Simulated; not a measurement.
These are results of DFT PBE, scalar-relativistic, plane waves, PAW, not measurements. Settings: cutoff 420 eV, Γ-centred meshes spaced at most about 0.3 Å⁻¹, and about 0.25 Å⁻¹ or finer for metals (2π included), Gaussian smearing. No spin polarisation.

Energies over the elements count from the elements' standard structures at the same level, with no fitted energy shifts.

All energies are static (0 K, no zero-point motion). Larger cells and other orderings weren't all tried, so the list isn't exhaustive. Kohn–Sham gaps at this level usually fall short of measured ones. The reference form of As is held partly by dispersion forces, which this level lacks.

A search for Al2BAs3 gave 9 distinct relaxed structures. Coordination counts As atoms around Al and B (those within 1.25 times the shortest such distance or 1.15 times the sum of covalent radii, 1.27 where that leaves under three; a plus sign parts nearer from farther groups; the shortest distance is added where it exceeds 1.18 times the sum of covalent radii; a slash parts the counts of unlike sites). Cells relaxed within their symmetry can be saddle points.

Task: What is the best candidate for Al2BAs3?

Result: The one with Al and B ordered on zinc blende sites, space group I-4m2 (No. 119), reached from: Al and B ordered on zinc blende sites. It has a = 3.799 Å, c = 16.744 Å, 20.1 Å³/atom, a gap of 0.84 eV on the mesh. Al has 4 As at 2.43–2.44 Å; B has 4 As at 2.22 Å; around As on a site of symmetry 2mm lie 2 B at 2.22 Å and 2 Al at 2.44 Å; As on a site of symmetry -4m2 has 4 Al at 2.43 Å. Its energy over the elements is −0.152 eV/atom. It lies below the elements, which doesn't yet make it stable against other compounds or structures. An observed structure of this formula, if there is one, may be missing.

```
Al B As
1.0
    -1.89933    1.89933    8.37190
     1.89933   -1.89933    8.37190
     1.89933    1.89933   -8.37190
Al B As
2 1 3
Cartesian
  0.0000 0.0000 5.6957
  0.0000 0.0000 11.0481
  0.0000 0.0000 0.0000
  1.8993 0.0000 7.2312
  0.0000 1.8993 4.1859
  1.8993 0.0000 1.1407
```

Task: How much higher is the P6/mmm structure with 20.9 Å³/atom and coordination Al 6, B 12 from 3.6 Å (reached from: CeB2Ir3 type (P6/mmm))?

Result: 1.10 eV/atom. It has no gap on its mesh.

Task: How much higher is the P4mm structure with 17.4 Å³/atom and coordination Al 4/6, B 1+4 (reached from: AlSi3W2 type (P4mm))?

Result: 0.35 eV/atom. It has no gap on its mesh.
